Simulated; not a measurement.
# Relaxation: MnCl₂

Input:

```yaml
crystal:
  lattice:
    - [5.949455, 0.0, 0.0]
    - [0.0, 5.949455, 0.0]
    - [0.0, 0.0, 3.91088422]
  atoms:
    - { symbol: Mn, position: [0.0, 0.0, 0.0], spin: 5.0 }
    - { symbol: Mn, position: [0.5, 0.5, 0.5], spin: -5.0 }
    - { symbol: Cl, position: [0.304, 0.304, 0.0] }
    - { symbol: Cl, position: [0.696, 0.696, 0.0] }
    - { symbol: Cl, position: [0.804, 0.196, 0.5] }
    - { symbol: Cl, position: [0.196, 0.804, 0.5] }
kpoints:
  mp_grid: { grid: [4, 4, 6], shift: [0, 0, 0] }
magnetization:
  spin_polarized: true
scf:
  occupations: { method: fermi_dirac }
  lower_state_search: "off"
hamiltonian:
  pseudopotentials: { kind: paw }
  xc: pbe
basis:
  ecutwfc: 420
  fft_grid_basis: typed
relax:
  max_steps: 80
  cell: { p_target: 0.0 }
  f_tol: 0.03
output:
  forces: true
  stress: true
  eigenvalues: true
  bader: true
  populations: true
  elf: true
  write_potential: true
  volumetric_format: npy
  dos:
    e_range: [-12, 8]
    de: 0.05
    projected: { site_lists: { Cl: [Cl], Mn: [Mn] } }
checkpoint:
  read: saved_state
```

Run with:

```bash
dft run input.yaml --threads 2 --pin off --max-ram 4096MiB --backend cpu --events-out ev --progress --plain --runs-dir out
```

Origin of the cell: a known structure type with other elements, at an estimated volume, so it need not be a known compound.

The smearing width isn't typed, so it takes its default of 0.1 eV.

The saved state is a converged single point of the same cell, with its larger moments on Mn1 up, Mn2 down.

Output (shortened):

```
Pseudopotentials: kind: paw
Pseudopotential: Mn, paw, valence charge 15, recommended cutoff 420 eV (normal), Mn.paw
Pseudopotential: Cl, paw, valence charge 7, recommended cutoff 420 eV (normal), Cl.paw
Functional definition: PBE
  exchange = pbe_x(kappa = kappa, mu = beta*pi^2/3)
  correlation = pbe_c(beta = beta)
Crystal: 6 atoms, lattice volume = 138.430 Å³
Basis set: ecut = 420 eV, 2677 PW (Γ), exchange–correlation on 80×80×54 points (8 copies of the dense FFT grid, shifted against one another)
Bands: 41, of which v1, the nominal top of the filled ones, is band 29 counted from 1 (28 counted from 0)
Symmetry: 8 space group operations
Space group: Cmmm (ITA 65), of the structure as read, at distance tolerance 5.2e-5 Å
[… 8 lines left out …]
Starting moments: Σ|m| = 10 μB on 2 of 6 sites; this step starts from the density that it was given
Functional: x = pbe(κ = 0.804, μ = 0.219515), c = pbe(β = 0.066725)
SCF iter   1: F=—  HF=-12121.967421 eV  Δρ=1.67e-3  dr2=9.84e-4  dr2_m=1.55e-4  M=-0.000 μB ∫|m|=9.480 μB
SCF iter   2: F=—  HF=-12121.987972 eV  Δρ=1.18e-3  dr2=4.58e-4  dr2_m=7.61e-5  M=-0.000 μB ∫|m|=9.480 μB
SCF iter   3: F=—  HF=-12122.010403 eV  Δρ=2.46e-4  dr2=1.19e-5  dr2_m=4.99e-5  M=0.000 μB ∫|m|=9.480 μB
SCF iter   4: F=—  HF=-12122.011932 eV  Δρ=2.89e-5  dr2=2.67e-6  dr2_m=1.26e-7  M=0.000 μB ∫|m|=9.480 μB
SCF iter   5: F=—  HF=-12122.011945 eV  Δρ=1.62e-5  dr2=6.00e-7  dr2_m=6.51e-8  M=0.000 μB ∫|m|=9.480 μB
SCF iter   6: F=—  HF=-12122.011945 eV  Δρ=7.86e-6  dr2=1.85e-7  dr2_m=1.25e-8  M=0.000 μB ∫|m|=9.480 μB
SCF iter   7: F=-12122.011945 eV  HF=-12122.011945 eV  Δρ=3.47e-6  dr2=6.24e-8  dr2_m=6.20e-10  M=0.000 μB ∫|m|=9.480 μB
relax step   1: F+E_penalty+E_count = -12122.011945 eV  Δ(F+E_penalty+E_count) = +0.000e0 eV  max|allowed force component| = 2.469e-2 eV/Å  Δτ_max = 0.0000 Å  P = -1.028 GPa  Ω = 138.430 Å³ […]
relax step   2: F+E_penalty+E_count = -12122.046213 eV  Δ(F+E_penalty+E_count) = -3.427e-2 eV  max|allowed force component| = 8.218e-2 eV/Å  Δτ_max = 0.0350 Å  P = -0.399 GPa  Ω = 136.088 Å³ […]
relax step   3: F+E_penalty+E_count = -12122.052818 eV  Δ(F+E_penalty+E_count) = -6.605e-3 eV  max|allowed force component| = 3.899e-2 eV/Å  Δτ_max = 0.0107 Å  P = +0.142 GPa  Ω = 134.843 Å³ […]
relax step   4: F+E_penalty+E_count = -12122.056388 eV  Δ(F+E_penalty+E_count) = -3.570e-3 eV  max|allowed force component| = 6.089e-3 eV/Å  Δτ_max = 0.0139 Å  P = +0.044 GPa  Ω = 135.740 Å³ […]
relax step   5: F+E_penalty+E_count = -12122.056493 eV  Δ(F+E_penalty+E_count) = -1.053e-4 eV  max|allowed force component| = 2.471e-4 eV/Å  Δτ_max = 0.0032 Å  P = +0.001 GPa  Ω = 136.028 Å³ […]
relax step   6: F+E_penalty+E_count = -12122.056091 eV  Δ(F+E_penalty+E_count) = +4.023e-4 eV  max|allowed force component| = 2.918e-4 eV/Å  Δτ_max = 0.0000 Å  P = +0.002 GPa  Ω = 136.028 Å³  stress off target by 3.23e-3 GPa […]
SCF 6 converged in 7 iterations: F = -12122.056091 eV  dr2 = 1.82e-11
basis re-selected at this cell: Δ(F+E_penalty+E_count) = +4.023e-4 eV, ΔP = +0.001 GPa vs the last step (what re-selecting the basis moved, of the pressure what is left beyond the Pulay corre […]
SCF converged after 7 iterations
Magnetization: -0.0000 μB (29.0000 up, 29.0000 down)
Absolute magnetization: 9.4633 μB (∫|ρ↑−ρ↓|, with the PAW one-centre terms)
Spin contamination: 4.8805 ħ² per cell (⟨S²⟩ above its minimum at these occupations)
Per-site moments (μB) at R_I (Å): [(4.302843, 1.036420), (-4.302846, 1.036423), (-0.037677, 1.036423), (-0.037677, 1.036423), (0.037676, 1.036420), (0.037676, 1.036420)]
Free energy (F): -12122.056091 eV
Harris-Foulkes:  -12122.056091 eV  (|F-HF|=9.09e-12)
Internal energy: -12122.056023 eV  (E = F + TS)
E sigma→0 (E₀):  -12122.056057 eV
Entropy (-TS):   -0.000068 eV (-0.011 meV/atom)
Fermi energy:    5.834714 eV
--- Per-component energies (eV) ---
  E_band       = -810.003946
  E_kinetic    = 1240.699784
  E_local      = -6687.482210  (includes V_loc(G=0)·N_el)
  E_nonlocal   = 622.359048
  E_hartree    = 2696.621710
  E_xc         = -648.174481
  E_vxc        = -768.726911  (∫ρ·V_xc dr)
  E_paw        = -5253.917698  (= ΣΔE_a)
  E_vpaw       = -610.097577  (= ΣTr[D̂ρ^β])
  E_aug_tail   = 0.000336  (compensation charges beyond the density's cutoff)
  E_ewald      = -4092.162512
  E_smearing   = -0.000068  (= −TS)
  Σ components = -12122.056091   (vs F -12122.056091, Δ=0.00e0)
--- Forces (eV/Å), atoms counted from 1 ---
  atom   1  Mn    -0.000000     0.000000     0.000000
  atom   2  Mn    -0.000000    -0.000000     0.000000
  atom   3  Cl    -0.000292    -0.000292     0.000000
  atom   4  Cl     0.000292     0.000292    -0.000000
  atom   5  Cl    -0.000286     0.000286     0.000000
  atom   6  Cl     0.000286    -0.000286    -0.000000
  max |Σ_I F_I| component: 0.00e0 eV/Å
--- Stress (GPa, compression-positive) ---
        0.002995      -0.000232       0.000000
       -0.000232       0.002995       0.000000
        0.000000       0.000000       0.000278
  P = ⅓ Tr σ = 0.0021 GPa (0.021 kbar)
--- Relaxed structure (5 steps of the walk, 5 accepted, 1 SCFs on fresh bases) ---
  F+E_penalty+E_count = -12122.056091 eV   max|allowed force component| = 2.918e-4 eV/Å   (the final SCF, on the basis selected at the relaxed cell)
  cell:  # Å, volume = 136.0281 Å³
    - [6.032907, 2.224e-5, 0.0]
    - [2.224e-5, 6.032907, 0.0]
    - [0.0, 0.0, 3.737451]
  atoms:
    - { symbol: Mn, position: [0.0, -1.214e-19, 0.0] }
    - { symbol: Mn, position: [0.500000, 0.500000, 0.5] }
    - { symbol: Cl, position: [0.303149, 0.303149, 0.0] }
    - { symbol: Cl, position: [0.696851, 0.696851, 0.0] }
    - { symbol: Cl, position: [0.803149, 0.196851, 0.5] }
    - { symbol: Cl, position: [0.196851, 0.803149, 0.5] }
--- Löwdin populations: 6 sites ---
  site symbol       q [e]    m [muB]
     0     Mn     13.8447     4.5856
     1     Mn     13.8447    -4.5856
     2     Cl      7.5152    -0.0568
     3     Cl      7.5152    -0.0568
     4     Cl      7.5152     0.0568
     5     Cl      7.5152     0.0568
  spilling = 0.004305 (of n_electrons = 58.000000)
--- Bader charges: 6 sites ---
  site symbol  charge [e]  shift [e]    m [muB]
     0     Mn      1.3566     0.0014     4.4993
     1     Mn      1.3566     0.0014    -4.4993
     2     Cl     -0.6783     0.0007    -0.0727
     3     Cl     -0.6783     0.0007    -0.0727
     4     Cl     -0.6783     0.0007     0.0727
     5     Cl     -0.6783     0.0007     0.0727
  estimated error of the sums over rays = 4.6e-4 e
```

The starting structure.

Space group P4_2/mnm (No. 136); the run's cell has a = 5.949 Å, b = 5.949 Å, c = 3.911 Å, α = 90.00°, β = 90.00°, γ = 90.00°. Shortest distances: Cl–Mn 2.56 Å, Cl–Cl 3.30 Å.

The relaxed structure.

Space group P4_2/mnm (No. 136); the run's cell has a = 6.033 Å, b = 6.033 Å, c = 3.737 Å, α = 90.00°, β = 90.00°, γ = 90.00°. Shortest distances: Cl–Mn 2.51 Å, Cl–Cl 3.36 Å.

```
Free energy lowered by                                  : 7.4 meV/atom
Volume change                                           : -1.73 %
Final pressure                                          : 0.00 GPa
Relaxation steps listed                                 : 6
Gap on the mesh                                         : 1.83 eV
Site moments at the end (small spheres, which read low) : Mn1 +4.3, Mn2 -4.3 μB
Total moment                                            : 0.00 μB
```

Caveats: the relaxation held the start's symmetry, so the end may be a saddle point.

It ran for 81 s of wall time on 2 CPU thread(s) of a shared host, from a saved density.
